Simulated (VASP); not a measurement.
NbTe2: single point with PBEsol+U

Crystal: NbTe2.

```xyz
3
Lattice="4.0629 0.0000 0.0000 -2.0314 3.5186 0.0000 0.0000 0.0000 6.5543" Properties=species:S:1:pos:R:3 pbc="T T T"
Nb    0.0000    0.0000    0.0000
Te    0.0000    2.3457    1.6517
Te    2.0314    1.1729    4.9026
```

Measurements of this composition are mostly on another form, of space group No. 12.

```
Program                : VASP 6.6.1
Task                   : single point
Functional             : PBEsol
Potentials or basis    : VASP PAW PBE potentials, release 64 (Nb_sv, Te)
Cutoff                 : 520 eV
k mesh                 : 5 × 5 × 3
Occupations            : gaussian, width 0.05 eV
Spin                   : collinear spin, zero start
Starting moments       : [0.0, 0.0, 0.0] μB
Hubbard terms          : Nb d U = 8 eV
Further INCAR settings : ALGO = Normal; EDIFF = 1e-06; NBANDS = 24
```

- Pressure: -3.4 GPa
- Largest force: 0.276 eV/Å
- Band gap on the k mesh: none (metal or under the smearing width)
- Net moment: 0.00 μB per cell
- Valence electrons inside the program's atomic spheres: Nb 9.97; Te 3.42

Forces on the atoms (eV/Å):
```
Nb   0.000  0.000  0.000
Te   0.000  0.000  0.276
Te   0.000  0.000 -0.276
```

Stress tensor (GPa, compression positive):
```
-5.35  0.00  0.00
 0.00 -5.35  0.00
 0.00  0.00  0.38
```

Levels at points of the mesh, in eV from the Fermi level:
Spin up:
```tsv
k point	band 10	band 11	band 12	band 13	band 14	band 15	band 16	band 17
(0.00, 0.00, 0.00)	-0.18	-0.18	-0.08	-0.08	0.10	0.76	3.18	3.18
```
Spin down:
```tsv
k point	band 11	band 12	band 13	band 14	band 15	band 16
(0.00, 0.00, 0.00)	-0.18	-0.08	-0.08	0.10	0.76	3.18
```

Eigenvalues of the final occupation matrices:
| site | spin | trace | eigenvalues |
| --- | --- | --- | --- |
| site 1 d | 1 | 0.89 | 0.09 0.13 0.13 0.27 0.27 |
| site 1 d | 2 | 0.89 | 0.09 0.13 0.13 0.27 0.27 |

It took 98 s on 1 thread of Intel(R) Xeon(R) Platinum 8259CL CPU @ 2.50GHz (Skylake/Cascade Lake), on a shared host, peak memory 0.25 GiB.

Caveat: the PAW data sets were made with another functional, which shifts forces and pressure a little; this functional lacks dispersion, which binds the layers, so the pressure and a relaxed spacing across them are unreliable; the U is typed as a test and isn't derived for this compound. The run has no spin-orbit coupling, so splittings on Te are missing.
